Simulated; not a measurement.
These are results of DFT PBE, scalar-relativistic, plane waves, PAW, not measurements. Settings: cutoff 420 eV, Γ-centred meshes spaced at most about 0.3 Å⁻¹, and about 0.25 Å⁻¹ or finer for metals (2π included), Gaussian smearing. Spin is collinear in cells that carry moments; the others ran without spin or lost their moments.

Each guess is relaxed in cell and atoms at zero pressure, on a coarse mesh first where it starts far from rest and then on a converged one. The steps can't lower the symmetry of the start, but it can rise. Energies are static (0 K, no zero-point motion).

Two unrelaxed guesses for IrF:

Guess 1. (collinear spin from parallel moments)

```cif
data_structure
_symmetry_space_group_name_H-M 'Pm-3m'
_symmetry_Int_Tables_number 221
_cell_length_a 2.7539
_cell_length_b 2.7539
_cell_length_c 2.7539
_cell_angle_alpha 90.000
_cell_angle_beta 90.000
_cell_angle_gamma 90.000
_cell_volume 20.88
loop_
_atom_site_label
_atom_site_type_symbol
_atom_site_symmetry_multiplicity
_atom_site_Wyckoff_symbol
_atom_site_fract_x
_atom_site_fract_y
_atom_site_fract_z
_atom_site_occupancy
Ir1 Ir 1 a 0.00000 0.00000 0.00000 1
F1 F 1 b 0.50000 0.50000 0.50000 1
```

Guess 2. (collinear spin from parallel moments)

```cif
data_structure
_symmetry_space_group_name_H-M 'P4/mmm'
_symmetry_Int_Tables_number 123
_cell_length_a 2.6048
_cell_length_b 2.6048
_cell_length_c 3.2118
_cell_angle_alpha 90.000
_cell_angle_beta 90.000
_cell_angle_gamma 90.000
_cell_volume 21.79
loop_
_atom_site_label
_atom_site_type_symbol
_atom_site_symmetry_multiplicity
_atom_site_Wyckoff_symbol
_atom_site_fract_x
_atom_site_fract_y
_atom_site_fract_z
_atom_site_occupancy
Ir1 Ir 1 d 0.50000 0.50000 0.50000 1
F1 F 1 a 0.00000 0.00000 0.00000 1
```

**Question.** Where do they end, and which end is lower?

**Answer.** Guess 2 ends lower, by 0.35 eV/atom. Guess 1: Pm-3m at 10.4 Å³/atom → Pm-3m (caesium chloride type) at 13.0 Å³/atom; Guess 2: P4/mmm at 10.9 Å³/atom → P4/mmm at 12.9 Å³/atom. Counting F atoms around Ir (those within 1.25 times the shortest such distance or 1.15 times the sum of covalent radii; the shortest distance is added where it is long for a bond), the end of guess 1 has Ir 8 from 2.6 Å and the end of guess 2 has Ir 8 from 2.7 Å. End of guess 1. Conventional cell: a = 2.965 Å. Ir has 8 F at 2.57 Å and 6 Ir at 2.96 Å; around F lie 8 Ir at 2.57 Å and 6 F at 2.96 Å. End of guess 2. Conventional cell: a = 2.530 Å, c = 4.035 Å. Ir has 4 Ir at 2.53 Å and 8 F at 2.70 Å; around F lie 4 F at 2.53 Å and 8 Ir at 2.70 Å.

Ends held by symmetry can be saddle points. Neither end is the lowest form computed: that has space group P6/mmm (No. 191) and lies 0.97 eV/atom below the better end. Even the lowest of the cells shown lies +0.55 eV/atom against the elements. Spin–orbit coupling, which can matter for Ir, is left out. The magnetic state reached may not be the lowest. Some candidate types were left out of the draw beforehand, so a known form may be missing.
